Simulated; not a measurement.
**SnGe2: how the settings move a single-point run**

Question: which choices in the input matter for SnGe2? The cell is built on a prototype (ordering on diamond) and needn't be the phase found in nature.

Computed with an electronic-structure code (reference: DFT, PBEsol, plane waves, PAW, unless a step's input says otherwise).

2 further runs of the same task are left out: 2 that didn't finish.

### 1 The system as given

The structure is trigonal, space group P-3m1 (No. 164). The conventional cell has a = 4.242 Å, b = 4.242 Å, c = 10.358 Å, α = 90.00°, β = 90.00°, γ = 120.00°. Ge (site symmetry 3m) has 1 Ge at 2.45 Å and 3 Sn at 2.62 Å as nearest neighbours. Ge (site symmetry 3m) is surrounded by 3 Ge at 2.56 Å and 1 Sn at 2.66 Å. Sn (site symmetry 3m) has 4 Ge at 2.62 to 2.66 Å as nearest neighbours.

As a file:

```xyz
6
Lattice="4.2417 0.0000 0.0000 -2.1208 3.6734 0.0000 0.0000 0.0000 10.3577" Properties=species:S:1:pos:R:3 pbc="T T T"
Ge    0.0000    0.0000    9.1340
Ge    2.1208    1.2245    5.5467
Sn    0.0000    2.4489    2.1546
Sn    2.1208    1.2245    8.2031
Ge    0.0000    2.4489    4.8110
Ge    0.0000    0.0000    1.2237
```

### 2 Reference

Contents of input.yaml:

```yaml
crystal:
  lattice:
    - [4.2416974267, 0.0, 0.0]
    - [-2.1208487133, 3.6734177267, 0.0]
    - [0.0, 0.0, 10.3577214391]
  atoms:
    - { symbol: Ge, position: [0.0, 0.0, 0.88185896] }
    - { symbol: Ge, position: [0.6666666667, 0.3333333333, 0.5355174596] }
    - { symbol: Sn, position: [0.3333333333, 0.6666666667, 0.2080188601] }
    - { symbol: Sn, position: [0.6666666667, 0.3333333333, 0.7919811399] }
    - { symbol: Ge, position: [0.3333333333, 0.6666666667, 0.4644825404] }
    - { symbol: Ge, position: [0.0, 0.0, 0.11814104] }
kpoints:
  mp_grid: { grid: [6, 6, 2] }
hamiltonian:
  xc: pbesol
scf:
  occupations: { method: fermi_dirac, width: 0.02 }
  n_extra_bands: 5
output:
  forces: true
  stress: true
  eigenvalues: true
```

Started as:

```sh
> dft run input.yaml --threads 4 --pin off --max-ram 4608MiB --backend cpu --events-out ev --progress --plain --runs-dir out
```

The main lines of its log:

```text
[...]
Basis set: ecut = 420 eV, 3185 PW (Γ), exchange–correlation on 60×60×144 points (8 copies of the dense FFT grid, shifted against one another)
[...]
k-points: 14 of 72
[...]
SCF iter   1: F=—  HF=-28913.161004 eV  |F-HF|=—  |Δ(HF+E_count)|=         —  Δρ=3.02e-3  dr2=3.27e-2  ethr=1.77e-3  ⟨swp⟩=6.7  Hψ=2482  notcnv=0
preconditioner: auto → LDOS  [metal: Δε(μ)=0.031 eV  Ē_g=20.286 eV  σ=0.020 eV  W_gap=0.36  n_scr=38 (ndim 8)  ℏωp=26.8 eV  f_vac=0.085  D(μ)=1.45/eV (n_scr^D=4)  β→1.0]
SCF iter   2: F=—  HF=-28913.153584 eV  |F-HF|=—  |Δ(HF+E_count)|=   7.42e-3  Δρ=1.40e-3  dr2=1.13e-2  ethr=3.89e-5  ⟨swp⟩=3.0  Hψ=1209  notcnv=0  defer=10
[...]
SCF iter   6: F=—  HF=-28913.151004 eV  |F-HF|=—  |Δ(HF+E_count)|=   3.83e-5  Δρ=1.54e-5  dr2=5.34e-7  ethr=6.23e-9  ⟨swp⟩=2.0  Hψ=1239  notcnv=0  defer=10
SCF iter   7: F=-28913.151004 eV  HF=-28913.151004 eV  |F-HF|=4.42e-8  |Δ(HF+E_count)|=   2.67e-7  Δρ=5.17e-6  dr2=4.84e-8  ethr=1.19e-10  ⟨swp⟩=9.4  Hψ=2869  notcnv=0
[...]
SCF converged after 7 iterations
Free energy (F): -28913.151004 eV
[...]
E sigma→0 (E₀):  -28913.150087 eV
[...]
Fermi energy:    7.799137 eV
[...]
  P = ⅓ Tr σ = -0.2263 GPa (-2.263 kbar)
[...]
```

Run time: 3.9 s. Hardware: 4 threads of Arm Neoverse N1, shared host; peak memory 0.61 GiB.

### 3 Variant: mixing.beta 0.05

Edit input.yaml of step 2 so:

```diff
@@ -19,2 +19,4 @@
   n_extra_bands: 5
+  mixing: { beta: 0.05 }
+  max_iter: 95
 output:
```

Started as:

```sh
> dft run input.yaml --threads 4 --pin off --max-ram 4608MiB --backend cpu --events-out ev --progress --plain --runs-dir out
```

What it wrote (excerpt; [...] marks lines left out):

```text
Warning: RAYON_NUM_THREADS=4 ignored (pool sized by the plan → 4); use --threads N
scf.n_extra_bands = 5 over 42 filled bands (N_el = 84.0): the run solves 47 bands
[...]
Pseudopotentials: kind: paw
Pseudopotential: Ge, paw, valence charge 14, recommended cutoff 420 eV (normal), Ge.paw
Pseudopotential: Sn, paw, valence charge 14, recommended cutoff 420 eV (normal), Sn.paw
Functional definition: PBEsol
[...]
Crystal: 6 atoms, lattice volume = 161.389 Å³
Basis set: ecut = 420 eV, 3185 PW (Γ), exchange–correlation on 60×60×144 points (8 copies of the dense FFT grid, shifted against one another)
Bands: 47, of which v1, the nominal top of the filled ones, is band 42 counted from 1 (41 counted from 0)
Symmetry: 12 space group operations
Space group: P-3m1 (ITA 164), of the structure as read, at distance tolerance 5.4e-5 Å
k-points: 14 of 72
[...]
SCF iter   1: F=—  HF=-28913.161004 eV  |F-HF|=—  |Δ(HF+E_count)|=         —  Δρ=3.02e-3  dr2=3.27e-2  ethr=1.77e-3  ⟨swp⟩=6.7  Hψ=2482  notcnv=0
[...]
SCF iter   9: F=-28913.151004 eV  HF=-28913.151004 eV  |F-HF|=4.59e-8  |Δ(HF+E_count)|=   7.86e-7  Δρ=5.19e-6  dr2=5.41e-8  ethr=1.19e-10  ⟨swp⟩=8.2  Hψ=3557  notcnv=0
[...]
SCF converged after 9 iterations
Free energy (F): -28913.151004 eV
[...]
E sigma→0 (E₀):  -28913.150087 eV
Entropy (-TS):   -0.001834 eV (-0.306 meV/atom)
Fermi energy:    7.799066 eV
[...]
--- Forces (eV/Å), atoms counted from 1 ---
  atom   1  Ge    -0.00000000    -0.00000000    -0.01332001
  atom   2  Ge    -0.00000000    -0.00000000    -0.07864668
  atom   3  Sn    -0.00000000    -0.00000000     0.01990414
  atom   4  Sn     0.00000000     0.00000000    -0.01990414
  atom   5  Ge     0.00000000     0.00000000     0.07864668
  atom   6  Ge     0.00000000     0.00000000     0.01332001
[...]
--- Stress (GPa, compression-positive) ---
       -0.299483       0.000000       0.000000
        0.000000      -0.299483      -0.000000
        0.000000      -0.000000      -0.079728
  P = ⅓ Tr σ = -0.2262 GPa (-2.262 kbar)
--- Band table (eV; the first three rows and the last of 14) ---
[...]
```

Run time: 4.5 s. Hardware: 4 threads of Arm Neoverse N1, shared host; peak memory 0.6 GiB.

With the changed mixing the energy agrees within 0.5 meV/atom. Cost: 9 SCF cycles against 7.

### 4 Variant: occupations.method methfessel_paxton, occupations.width 0.5

Edit input.yaml of step 2 so:

```diff
@@ -17,3 +17,3 @@
 scf:
-  occupations: { method: fermi_dirac, width: 0.02 }
+  occupations: { method: methfessel_paxton, width: 0.5 }
   n_extra_bands: 5
```

Started as:

```sh
> dft run input.yaml --threads 4 --pin off --max-ram 4608MiB --backend cpu --events-out ev --progress --plain --runs-dir out
```

What it wrote (excerpt; [...] marks lines left out):

```text
Warning: RAYON_NUM_THREADS=4 ignored (pool sized by the plan → 4); use --threads N
scf.n_extra_bands = 5 over 42 filled bands (N_el = 84.0): the run solves 47 bands
[...]
[... 4 set-up lines as earlier in the session ...]
[...]
Crystal: 6 atoms, lattice volume = 161.389 Å³
Basis set: ecut = 420 eV, 3185 PW (Γ), exchange–correlation on 60×60×144 points (8 copies of the dense FFT grid, shifted against one another)
Bands: 47, of which v1, the nominal top of the filled ones, is band 42 counted from 1 (41 counted from 0)
[... 2 set-up lines as earlier in the session ...]
k-points: 14 of 72
[...]
Free energy (F): -28913.143105 eV
[...]
E sigma→0 (E₀):  -28913.148879 eV
Entropy (-TS):   0.023096 eV (3.849 meV/atom)
Fermi energy:    7.850014 eV
Step filling:    the computed levels leave a gap of 0.0186 eV = 0.0 smearing widths at the electron count; against every level under it full and every level over it empty, smearing changes F+E_penalty+E_count by +6.636 meV and its σ→0 estimate by +0.862 meV
[...]
--- Forces (eV/Å), atoms counted from 1 ---
  atom   1  Ge    -0.00000000    -0.00000000     0.00682791
  atom   2  Ge    -0.00000000    -0.00000000    -0.03892226
  atom   3  Sn    -0.00000000    -0.00000000     0.03899258
  atom   4  Sn     0.00000000     0.00000000    -0.03899258
  atom   5  Ge     0.00000000     0.00000000     0.03892226
  atom   6  Ge     0.00000000     0.00000000    -0.00682791
[...]
--- Stress (GPa, compression-positive) ---
       -0.310813       0.000000       0.000000
        0.000000      -0.310813      -0.000000
        0.000000      -0.000000      -0.101170
  P = ⅓ Tr σ = -0.2409 GPa (-2.409 kbar)
--- Band table (eV; the first three rows and the last of 14) ---
[...]
```

Wall time 4.1 s (4 threads of Arm Neoverse N1, shared host); peak memory 0.61 GiB.

Changing the smearing moves the energy by +0.2 meV/atom (σ→0 values), and the largest force goes from 0.08 to 0.04 eV/Å.

### 5 Changed: ecutrho_ratio 12

Edit input.yaml of step 2 so:

```diff
@@ -19,2 +19,3 @@
   n_extra_bands: 5
+  max_iter: 88
 output:
@@ -23 +24,3 @@
   eigenvalues: true
+basis:
+  ecutrho_ratio: 12
```

Started as:

```sh
> dft run input.yaml --threads 4 --pin off --max-ram 4608MiB --backend cpu --events-out ev --progress --plain --runs-dir out
```

What it wrote (excerpt; [...] marks lines left out):

```text
Warning: RAYON_NUM_THREADS=4 ignored (pool sized by the plan → 4); use --threads N
scf.n_extra_bands = 5 over 42 filled bands (N_el = 84.0): the run solves 47 bands
[...]
[... 4 set-up lines as earlier in the session ...]
[...]
Crystal: 6 atoms, lattice volume = 161.389 Å³
Basis set: ecut = 420 eV, 3185 PW (Γ), exchange–correlation on 100×100×240 points (8 copies of the dense FFT grid, shifted against one another)
Bands: 47, of which v1, the nominal top of the filled ones, is band 42 counted from 1 (41 counted from 0)
[... 2 set-up lines as earlier in the session ...]
k-points: 14 of 72
[...]
SCF iter   7: F=-28913.150965 eV  HF=-28913.150965 eV  |F-HF|=4.26e-8  |Δ(HF+E_count)|=   2.96e-7  Δρ=5.24e-6  dr2=4.99e-8  ethr=1.19e-10  ⟨swp⟩=9.4  Hψ=2827  notcnv=0
[...]
SCF converged after 7 iterations
Free energy (F): -28913.150965 eV
[...]
E sigma→0 (E₀):  -28913.150048 eV
Entropy (-TS):   -0.001834 eV (-0.306 meV/atom)
Fermi energy:    7.799136 eV
[...]
--- Forces (eV/Å), atoms counted from 1 ---
  atom   1  Ge    -0.00000000    -0.00000000    -0.01335636
  atom   2  Ge    -0.00000000    -0.00000000    -0.07861485
  atom   3  Sn    -0.00000000    -0.00000000     0.01986307
  atom   4  Sn     0.00000000     0.00000000    -0.01986307
  atom   5  Ge     0.00000000     0.00000000     0.07861485
  atom   6  Ge     0.00000000     0.00000000     0.01335636
[...]
--- Stress (GPa, compression-positive) ---
       -0.299644      -0.000000       0.000000
        0.000000      -0.299644      -0.000000
        0.000000      -0.000000      -0.079488
  P = ⅓ Tr σ = -0.2263 GPa (-2.263 kbar)
--- Band table (eV; the first three rows and the last of 14) ---
[...]
```

Run time: 4.5 s. Hardware: 4 threads of Arm Neoverse N1, shared host; peak memory 0.85 GiB.

Changing the numerical grids leaves the energy as it was (0.0 meV/atom).

### 6 Changed: exchange pbe, correlation pbe, coeff 0.15, omega 0.5

Edit input.yaml of step 2 so:

```diff
@@ -15,3 +15,3 @@
 hamiltonian:
-  xc: pbesol
+  xc: { exchange: pbe, correlation: pbe, exx: { coeff: 0.15, omega: 0.5 } }
 scf:
```

Started as:

```sh
> dft run input.yaml --threads 4 --pin off --max-ram 4608MiB --backend cpu --events-out ev --progress --plain --runs-dir out
```

What it wrote (excerpt; [...] marks lines left out):

```text
Warning: output.stress: scf.convergence.dr2_threshold = 1e-7 eV (the SCF's general default) is looser than the 6e-10 eV advised for a printed stress (1e-10 eV for each atom of the cell: 6). What an SCF threshold leaves in a stress goes as its square root, and in the free energy as the [...]
Warning: output.stress: scf.exx.energy_threshold = 1e-6 eV is looser than the 6e-8 eV advised for a stress under a hybrid functional (1e-8 eV for each atom of the cell: 6). Every SCF of the exchange loop can meet its threshold on dr2 while the loop round them stops early: no threshold on [...]
Warning: RAYON_NUM_THREADS=4 ignored (pool sized by the plan → 4); use --threads N
scf.n_extra_bands = 5 over 42 filled bands (N_el = 84.0): the run solves 47 bands
[...]
[... 3 set-up lines as earlier in the session ...]
Functional definition: unnamed
[...]
Crystal: 6 atoms, lattice volume = 161.389 Å³
Basis set: ecut = 420 eV, 3185 PW (Γ), exchange–correlation on 60×60×144 points (8 copies of the dense FFT grid, shifted against one another)
[...]
hybrid outer 2: dexx = +8.495e-8 eV, tail = 2.11e-9 eV, Δε = 1.77e-3 eV (about 3.21e-5 eV left of the loop's levels), ΔF = 4.44e-4 eV/Å (tail 1.15e-4)
hybrid SCF converged: 2 outer / 16 inner (+12 warm-up), last move |dexx| = 8.49e-8 eV, tail = 2.11e-9 eV
Stability not checked: this state was not tested for a lower state beside it, because the functional holds exact exchange (a hybrid, or Hartree-Fock), whose exchange loop this test does not read (fock_operator; see scf.lower_state_search)
Free energy (F): -29234.745852 eV
Frozen-core exchange: fock
[...]
E sigma→0 (E₀):  -29234.745318 eV
Entropy (-TS):   -0.001067 eV (-0.178 meV/atom)
Fermi energy:    8.011740 eV
[...]
--- Forces (eV/Å), atoms counted from 1 ---
  atom   1  Ge    -0.00000000    -0.00000000    -0.03958472
  atom   2  Ge    -0.00000000    -0.00000000    -0.03867248
  atom   3  Sn    -0.00000000    -0.00000000     0.01282522
  atom   4  Sn     0.00000000     0.00000000    -0.01282522
  atom   5  Ge     0.00000000     0.00000000     0.03867248
  atom   6  Ge     0.00000000     0.00000000     0.03958472
[...]
--- Stress (GPa, compression-positive) ---
        1.513504       0.000000       0.000000
        0.000000       1.513504      -0.000000
        0.000000      -0.000000       1.579193
  P = ⅓ Tr σ = 1.5354 GPa (15.354 kbar)
--- Band table (eV; the first three rows and the last of 14) ---
[...]
```

Wall time 97 s (4 threads of Arm Neoverse N1, shared host); peak memory 3.4 GiB.

After a change of functional the difference of the totals has no physical meaning; the pressure goes from -0.2 to 1.5 GPa and the largest force goes from 0.08 to 0.04 eV/Å. At this fixed cell a higher pressure means that this functional prefers a larger volume than the reference. Cost: 28 SCF cycles against 7, 97 s against 3.9 s.

### 7 All runs together

```tsv
run	ending	energy change	pressure (GPa)	gap (eV)	force (eV/Å)	cycles	time
reference	converged	0	-0.2	0.00	0.08	7	3.9 s
1: mixing.beta 0.05	converged	0.0 meV/atom	-0.2	0.00	0.08	9	4.5 s
2: occupations.method methfessel_paxton, occupations.width 0.5	converged	+0.2 meV/atom (σ→0)	-0.2	0.00	0.04	7	4.1 s
3: ecutrho_ratio 12	converged	0.0 meV/atom	-0.2	0.00	0.08	7	4.5 s
4: exchange pbe, correlation pbe, coeff 0.15, omega 0.5	converged	not comparable	1.5	0.00	0.04	28	97 s
```

Residual by cycle in the longest SCF loop of each run; runs are numbered as in the table. The quantity is the density residual dr2, in eV.

```tsv
cycle	reference	run 1	run 2	run 3	run 4
1	0.0327	0.0327	0.029	0.0327	0.0153
2	0.0113	0.0291	0.0441	0.0115	0.00901
3	0.00186	0.0039	0.00712	0.00192	0.00102
4	1.2e-4	0.00286	2.2e-4	1.2e-4	4.1e-4
5	5.2e-6	0.00152	2.8e-6	5.7e-6	1.3e-4
6	5.3e-7	6.9e-4	7.2e-8	5.6e-7	2.0e-5
7	4.8e-8	6.1e-5	8.5e-9	5.0e-8	7.6e-6
8	-	2.5e-6	-	-	1.2e-6
9	-	5.4e-8	-	-	2.2e-7
10	-	-	-	-	1.4e-8
11	-	-	-	-	1.6e-9
12	-	-	-	-	5.7e-10
```

What this shows: Of the variants the dearest is «exchange pbe, correlation pbe, coeff 0.15, omega 0.5» (97 s), the cheapest «occupations.method methfessel_paxton, occupations.width 0.5» (4.1 s), on a shared host.
